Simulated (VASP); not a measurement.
Input of a VASP 6.6.1 run:

The input INCAR:

```
SYSTEM = SmS
PREC     = Accurate       ! precision mode
ENCUT    = 600            ! plane-wave cutoff, eV
EDIFF    = 1E-7           ! SCF threshold, eV
ISMEAR   = -1             ! smearing method
SIGMA    = 0.05           ! smearing width, eV
LREAL    = .False.        ! projectors in reciprocal space
LASPH    = .True.         ! aspherical terms in the spheres
NELM     = 100            ! most SCF steps
ALGO     = Normal         ! electronic algorithm
ISIF     = 3              ! what is computed and relaxed
LWAVE    = .False.        ! write WAVECAR
LCHARG   = .False.        ! write CHGCAR
ISPIN    = 2              ! spin polarisation
MAGMOM   = 5 0            ! initial moments
LORBIT   = 11             ! projections on sites
LMAXMIX  = 6              ! l up to which the mixer works
GGA      = PE             ! functional
IBRION   = 2              ! ionic algorithm
NSW      = 40             ! ionic steps
EDIFFG   = -0.02          ! ionic threshold
```

The input KPOINTS:

```
Automatic mesh
0
Gamma
  5 5 5
  0 0 0
```

File POSCAR:

```
SmS
1.0
    0.0000000000      3.2996728900      3.2996728900
    3.2996728900      0.0000000000      3.2996728900
    3.2996728900      3.2996728900      0.0000000000
Sm S
1 1
Direct
    0.0000000000      0.0000000000      0.0000000000
    0.2500000000      0.2500000000      0.2500000000
```

Potentials or basis: VASP PAW PBE potentials, release 64 (Sm, S).

Launch:

```bash
$ cat potpaw_PBE.64/Sm/POTCAR potpaw_PBE.64/S/POTCAR > POTCAR
$ mpirun -np 1 vasp_std > vasp.out
```

(1) Predict the relaxed volume.

(2) Predict the band gap on the k mesh.

## Answers

(1) 34.10 Å³/atom.

(2) none (metal or under the smearing width).

Caveat: the magnetic or orbital state may not be the lowest; spin-orbit coupling is left out, which moves the levels of the heavy elements; without U or exact exchange the f levels are misplaced, which can close gaps and shift moments and volumes.

The PBE cell relaxation behind this (2 atoms in its input) took 2 min of wall time on one MPI rank of Intel Xeon 6975P-C (Granite Rapids). The host was shared with other jobs.
